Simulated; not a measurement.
The calculation used an electronic-structure code, DFT PBE, scalar-relativistic, plane waves, PAW. The screen uses 420 eV, coarse Γ-centred meshes (up to 0.6 Å⁻¹ on the start cell), Gaussian smearing of 0.2 eV, tolerances of 0.08 eV/Å and 0.8 GPa and 16 steps at most, with the symmetry of each start kept. No spin polarisation. Energies are free energies per atom, good to about 0.1 eV/atom between metallic cells, end volumes are rough, and groups of ends are read at 0.1 Å.

Two trial cells of Ti2TeAs2, not yet relaxed:

A.

```yaml
crystal:
  lattice:
    - [3.90000, 0.00000, 0.00000]
    - [-1.95000, 3.37750, 0.00000]
    - [0.00000, 0.00000, 8.00000]
  atoms:
    - { symbol: Ti, position: [0.66667, 0.33333, 0.76000] }
    - { symbol: Ti, position: [0.33333, 0.66667, 0.24000] }
    - { symbol: Te, position: [0.00000, 0.00000, 0.00000] }
    - { symbol: As, position: [0.33333, 0.66667, 0.62000] }
    - { symbol: As, position: [0.66667, 0.33333, 0.38000] }
```

B.

```yaml
crystal:
  lattice:
    - [4.33995, 0.00000, 0.00000]
    - [-2.16997, 3.75851, 0.00000]
    - [0.00000, 0.00000, 7.36838]
  atoms:
    - { symbol: Ti, position: [0.33333, 0.66667, 0.62000] }
    - { symbol: Ti, position: [0.66667, 0.33333, 0.38000] }
    - { symbol: Te, position: [0.00000, 0.00000, 0.00000] }
    - { symbol: As, position: [0.33333, 0.66667, 0.26000] }
    - { symbol: As, position: [0.66667, 0.33333, 0.74000] }
```

Problem. Compare their energies before and after the relaxation.

Solution. As given, A is lower by 0.30 eV/atom. Relaxed, both fall into the same structure. A goes from P-3m1 at 21.1 Å³/atom to P-3m1 at 21.6 Å³/atom and gains 0.06 eV/atom. B goes from P-3m1 at 24.0 Å³/atom to P-3m1 at 21.8 Å³/atom and gains 0.36 eV/atom. The closest pair in A goes from Ti–As at 2.51 Å to Ti–As at 2.55 Å. The closest pair in B goes from Ti–As at 2.65 Å to Ti–As at 2.57 Å. At the end, in A: Ti has 4 As at 2.55–2.69 Å and 3 Te at 3.03 Å; Te is surrounded by 6 Ti at 3.03 Å; around As lie 4 Ti at 2.55–2.69 Å and 3 As at 2.93 Å. The lowest end among all the guesses of this search lies 0.24 eV/atom under the better of the two.

These runs have no spin–orbit coupling, which can matter for Te.

Time and hardware: of two of the runs behind this (PBE cell relaxation; inputs of 5 atoms), the shorter took 18 s of wall time and the longer 29 s, on one thread of Intel Xeon Platinum 8375C (Ice Lake). Launch command: `dft run input.yaml --threads 1 --pin off --max-ram 2560MiB --backend cpu --events-out ev --progress --plain --runs-dir out`. The hosts were shared with other jobs. The program was a development build.
